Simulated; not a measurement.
**Formation energy of SnSb**

```yaml
crystal:
  lattice:
    - [0.00000, 3.09542, 3.09542]
    - [3.09542, 0.00000, 3.09542]
    - [3.09542, 3.09542, 0.00000]
  atoms:
    - { symbol: Sn, position: [0.00000, 0.00000, 0.00000] }
    - { symbol: Sb, position: [0.50000, 0.50000, 0.50000] }
```

The cell comes from a relaxation on PAW files under the same functional, begun from a database entry that needn't be the ground state.

Level of theory: DFT with PBE, scalar-relativistic, in the program; a Γ-centred 12×12×12 k mesh, Fermi–Dirac smearing of 0.05 eV, no spin polarisation. LAPW: all electrons, basis error target 0.5 meV/atom; PAW: frozen-core files, cutoff 420 eV.

The elements are taken as Sb A7, Sn alpha-Sn, each relaxed on PAW files under the same functional and computed by the same method as the compound; zero-point and thermal terms are left out.

Spin–orbit coupling is left out, which matters for the heavy atoms.

(1) Give the formation energy by each method, with the residual pressure at this cell and the LAPW gap.

(2) Give the LAPW value for one formula unit in kJ/mol.

## Answers

(1) 

```json
{"method": "LAPW", "ΔE(formation) (eV/atom)": "0.004", "P at this cell (GPa)": "-0.04", "gap (eV)": "0.00"}
{"method": "PAW", "ΔE(formation) (eV/atom)": "0.005", "P at this cell (GPa)": "-0.05", "gap (eV)": "–"}
```

(2) 0.004 eV/atom × 2 atoms × 96.485 kJ/(mol·eV) = 0.8 kJ/mol, at zero temperature and without zero-point motion.

Of two timed runs behind this (inputs of 2 atoms), the shorter took 3.8 s of wall time and the longer 17 s, on one thread of Intel Xeon 6975P-C (Granite Rapids). Launch command: `dft run input.yaml --threads 1 --pin off --max-ram 2048MiB --backend cpu --events-out ev --progress --plain --runs-dir out`. The hosts were shared, so the times are rough. The program was a development build.
